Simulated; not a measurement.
Zn2SeS: balancing the decomposition

Method: DFT PBE, scalar-relativistic, plane waves, PAW. All cells share a 420 eV cutoff and Γ-centred k meshes spaced at most about 0.3 Å⁻¹ (2π included). No spin polarisation.

The zero of energy is the elements' standard structures at the same level; no fitted shifts are applied.

Temperature and zero-point effects are left out. No dispersion correction is applied, so the spacing and binding between layers, chains or molecules are poorly described (Zn2SeS P3m1). The reference forms of S and Se are held partly by dispersion forces, which this level lacks.

A trial structure of Zn2SeS (reached from: random cell; relaxed: space group P3m1 (No. 156), a = 3.970 Å, c = 10.529 Å) has a formation energy of -0.517 eV/atom. At its composition the lowest mixture among the elements and 5 reference phases computed alike (others may be missing) consists of these:

```
       phase             source  ΔE_f (eV/atom)
 ZnS (F-43m)                COD          -0.822
ZnSe (F-43m)  Materials Project          -0.713
```

Question: Write the balanced decomposition and find its energy per atom, per formula unit and per mole of formula units.

Answer: Balancing Zn, Se and S gives Zn2SeS → ZnS + ZnSe. The left side holds 4 atoms, and the products take 2/4 (ZnS) and 2/4 (ZnSe) of them. The mixture therefore lies at 2/4 × (-0.822) + 2/4 × (-0.713) = -0.768 eV/atom. The reaction energy is -0.768 − (-0.517) = -0.251 eV/atom. Times 4 atoms that is -1.004 eV per Zn2SeS, and times 96.485 it is -97 kJ per mole of Zn2SeS. Decomposition is downhill, so the trial structure is unstable against this mixture.
